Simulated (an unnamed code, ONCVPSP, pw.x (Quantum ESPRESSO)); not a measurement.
pw.x on fcc Th: one setting changed

Potential: optimised norm-conserving Vanderbilt (ONCV), ONCVPSP 4.0.1, PBE; core [Xe] 4f14 5d10, reference 6s2 6p6 6d2 7s2; waves: 6s+7s: rc 2.40 bohr, ncon 4, nbas 8, qcut 5.1 1/bohr, 2 projectors; 6p: rc 2.30 bohr, ncon 4, nbas 7, qcut 4.8 1/bohr, 2 projectors, debl 3.3 Ha; 6d: rc 3.05 bohr, ncon 4, nbas 8, qcut 3.1 1/bohr, 2 projectors, debl 1.8 Ha; f scattering state at 0.44 Ha: rc 3.30 bohr, ncon 4, nbas 8, qcut 3.3 1/bohr, 1 projector; local part: polynomial inside 1.70 bohr (lpopt 5, dvloc0 6 Ha); core correction: none. In the f channel the program set the typed energies aside and used -0.140 Ha.

The reference run (k-mesh 11³, cutoffs 35/140 Ry, Fermi–Dirac 0.01 Ry, mixing_beta 0.4, conv_thr 1e-9, no spin) gives -0.75 GPa at 32.879 Å³/atom, where all-electron LAPW gives -1.02 GPa. This run, with its own iteration cap, changes degauss to 0.005.

```
&control
  calculation='scf', prefix='x', pseudo_dir='./', outdir='./tmp', tstress=.true., disk_io='none'
/
&system
  ibrav=0, nat=1, ntyp=1, ecutwfc=35, ecutrho=140, nbnd=14,
  occupations='smearing', smearing='fd', degauss=0.005
/
&electrons
  conv_thr=1e-09, mixing_beta=0.4, electron_maxstep=70
/
ATOMIC_SPECIES
Th 1.0 Th.UPF
CELL_PARAMETERS angstrom
  0.00000000 2.54270631 2.54270631
  2.54270631 0.00000000 2.54270631
  2.54270631 2.54270631 0.00000000
ATOMIC_POSITIONS crystal
Th 0.0000 0.0000 0.0000
K_POINTS automatic
11 11 11 0 0 0
```

```bash
pw.x < Th.scf.in > Th.scf.out
```

How does the run end?

It converges in 8 iterations; the free energy moves by +36.2 meV/atom and the pressure by -0.16 GPa. In a metal, with Fermi–Dirac smearing, F lies below its zero-width value by a term in the square of the width.

```
Message from routine setup:
     using ibrav=0 with symmetry is DISCOURAGED, use correct ibrav instead
     lattice parameter (alat)  =       6.7953  a.u.
     unit-cell volume          =     221.8785 (a.u.)^3
     number of electrons       =        12.00
     number of Kohn-Sham states=           14
     kinetic-energy cutoff     =      35.0000  Ry
     charge density cutoff     =     140.0000  Ry
     scf convergence threshold =      1.0E-09
     Exchange-correlation= PBE
     number of k points=    56  Fermi-Dirac smearing, width (Ry)=  0.0050
     iteration #  1     ecut=    35.00 Ry     beta= 0.40
     total energy              =     -72.19105486 Ry
     estimated scf accuracy    <       0.00437823 Ry
     iteration #  2     ecut=    35.00 Ry     beta= 0.40
     total energy              =     -72.19123163 Ry
     estimated scf accuracy    <       0.00105054 Ry
     iteration #  3     ecut=    35.00 Ry     beta= 0.40
     total energy              =     -72.19138754 Ry
     estimated scf accuracy    <       0.00007430 Ry
     iteration #  4     ecut=    35.00 Ry     beta= 0.40
     total energy              =     -72.19139313 Ry
     estimated scf accuracy    <       0.00000144 Ry
     iteration #  5     ecut=    35.00 Ry     beta= 0.40
     total energy              =     -72.19139343 Ry
     estimated scf accuracy    <       0.00000017 Ry
     iteration #  6     ecut=    35.00 Ry     beta= 0.40
     total energy              =     -72.19139345 Ry
     estimated scf accuracy    <          2.0E-09 Ry
     iteration #  7     ecut=    35.00 Ry     beta= 0.40
     total energy              =     -72.19139345 Ry
     estimated scf accuracy    <          1.8E-09 Ry
     iteration #  8     ecut=    35.00 Ry     beta= 0.40
     the Fermi energy is    15.3446 ev
!    total energy              =     -72.19139345 Ry
     estimated scf accuracy    <          3.0E-11 Ry
     smearing contrib. (-TS)   =      -0.00178331 Ry
     The total energy is F=E-TS. E is the sum of the following terms:
     one-electron contribution =       0.00710939 Ry
     hartree contribution      =       5.85302166 Ry
     xc contribution           =      -9.34863900 Ry
     ewald contribution        =     -68.70110219 Ry
     convergence has been achieved in   8 iterations
          total   stress  (Ry/bohr**3)                   (kbar)     P=       -9.08
     Message from routine punch:
     Nothing written, as per user request (disk_io='none')
```

The run took about 5.5 s on one core of a shared host (Intel(R) Xeon(R) 6975P-C, 192 threads, 756 GiB, load 142).

The version of Quantum ESPRESSO was 7.5.
